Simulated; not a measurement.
# AlPO$_{3}$, a known structure type with other elements, at an estimated volume

```
CELL_PARAMETERS angstrom
2.47937 4.29440 0.00000
-2.47937 4.29440 0.00000
0.00000 -2.86293 4.11836
ATOMIC_POSITIONS crystal
P 0.00000 0.00000 0.00000
P 0.50000 0.50000 0.50000
O 0.49070 0.43540 0.87430
O 0.94820 0.49070 0.87430
O 0.43540 0.94820 0.87430
O 0.44820 0.93540 0.37430
O 0.93540 0.99070 0.37430
O 0.99070 0.44820 0.37430
Al 0.22220 0.22220 0.66660
Al 0.72220 0.72220 0.16660
```

Single point with PBE, no spin polarisation. Cutoff 420 eV, PAW datasets, 6×6×6 Γ-centred k mesh, gaussian filling (width 0.2808 eV).

(1) Where is the largest force?

(2) What is the character of the valence top and the conduction bottom?

(3) Is there a gap, and of what kind?

(4) Which element gives electrons and which takes them?

Origin: a known structure type with other elements, at an estimated volume, so it need not be a known compound. Caveats: atoms or cell far from equilibrium; wide smearing.

Results:

(1) The largest is on P1 (and as large on other atoms): 4.75 eV/Å, components (0.00, 0.00, 4.75). It makes 42° with the line to a nearest neighbour, O6 at 2.08 Å, pointing towards it.

(2) Within 0.7 eV of the edges, the states project mainly on O p (88 %) below the gap and on P p (67 %) and O p (22 %) above it.

(3) The gap is 1.53 eV, indirect (the least direct gap found is 2.08 eV). A semilocal functional usually gives too small a gap.

(4) Bader charges in e: Al +2.57, P +1.44, O -1.34. In the mean Al gives up most and O takes most.

Timing: the run behind this (10 atoms in its input) took 90 s of wall time on one thread (processor not recorded). The program was a development build.
